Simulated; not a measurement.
Molecular dynamics on a 1×1×1 supercell (4 atoms) of Cs3Sb (BiF3 type), relaxed with r2SCAN. Forces come from PBEsol in a PAW code: a Langevin thermostat at fixed volume, 800 K, steps of 3 fs. Spin polarisation is off, nuclei are classical, and the run is far too short for thermal averages. The structure comes from a prototype and may be hypothetical.

```yaml
crystal:
  lattice:
    - [0.0, 4.6072857457, 4.6072857457]
    - [4.6072857457, 0.0, 4.6072857457]
    - [4.6072857457, 4.6072857457, 0.0]
  atoms:
    - { symbol: Cs, position: [0.25, 0.25, 0.25] }
    - { symbol: Cs, position: [0.75, 0.75, 0.75] }
    - { symbol: Cs, position: [0.5, 0.5, 0.5] }
    - { symbol: Sb, position: [0.0, 0.0, 0.0] }
kpoints:
  mp_grid: { grid: [2, 2, 2] }
hamiltonian:
  xc: pbesol
scf:
  occupations: { method: fermi_dirac, width: 0.069 }
md:
  ensemble: nvt_langevin
  temperature: 800
  timestep: 3.0
  n_steps: 40
  initial_velocities: maxwell_boltzmann
  seed: 2252
```

Run as `dft run input.yaml --threads 4 --pin off --max-ram 3686MiB --backend cpu --events-out ev --progress --plain --runs-dir out`. It took 33 s on 4 threads of Arm Neoverse N1, with other jobs on the host, load about 0.8 per core; peak host memory 0.56 GiB.

```csv
step,t (fs),T (K),free energy F from step 0 (meV/atom),kinetic energy (meV/atom),largest force (eV/Å)
0,0,600,0.0,77.6,0.00
1,3,716,0.1,92.6,0.02
2,6,744,0.3,96.2,0.03
3,9,680,0.7,87.9,0.05
4,12,755,1.2,97.6,0.07
5,15,758,1.8,98.0,0.09
6,18,749,2.7,96.8,0.11
7,21,785,3.7,101.4,0.13
8,24,1002,5.0,129.5,0.16
9,27,1114,6.6,144.0,0.18
10,30,1175,8.5,151.9,0.21
11,33,1186,10.7,153.4,0.24
12,36,1069,13.2,138.2,0.27
13,39,1192,16.0,154.0,0.30
14,42,1394,19.4,180.3,0.33
15,45,1513,23.3,195.5,0.36
16,48,1430,27.4,184.8,0.40
17,51,1340,31.7,173.2,0.43
18,54,1252,36.3,161.8,0.47
19,57,1295,41.5,167.4,0.51
20,60,1405,47.2,181.6,0.54
21,63,1396,52.9,180.5,0.58
22,66,1256,58.4,162.4,0.61
23,69,1190,63.9,153.8,0.64
24,72,1219,69.0,157.5,0.67
25,75,1208,73.9,156.1,0.70
26,78,1111,79.0,143.6,0.73
27,81,934,83.9,120.8,0.76
28,84,1023,88.5,132.2,0.79
29,87,1304,93.0,168.6,0.82
30,90,1170,97.6,151.3,0.85
31,93,1323,101.4,171.0,0.87
32,96,1484,104.3,191.9,0.89
33,99,1558,106.1,201.4,0.90
34,102,1634,107.4,211.2,0.91
35,105,1570,108.8,203.0,0.93
36,108,1467,109.9,189.6,0.94
37,111,1509,110.3,195.1,0.95
38,114,1521,110.4,196.6,0.95
39,117,1685,110.3,217.8,0.95
40,120,1541,110.1,199.2,0.95
```

The temperature goes from 600 K to 1541 K in 120 fs. The first value is 3/4 of the setting, since velocities are drawn without the motion of the centre of mass and T is counted over all atoms. By the last step the atoms have moved 0.43 Å in the root mean square, the drift of the whole cell taken out, 0.51 Å at most.

Positions (Å) and forces (eV/Å) at step 40:
```
Cs   2.507   2.404   2.410    -0.161  -0.430   0.186
Cs   7.169   6.848   6.521    -0.154  -0.557   0.756
Cs   4.602   4.499   5.124     0.350   0.529  -0.490
Sb   0.041  -0.612   0.112    -0.036   0.458  -0.452
```
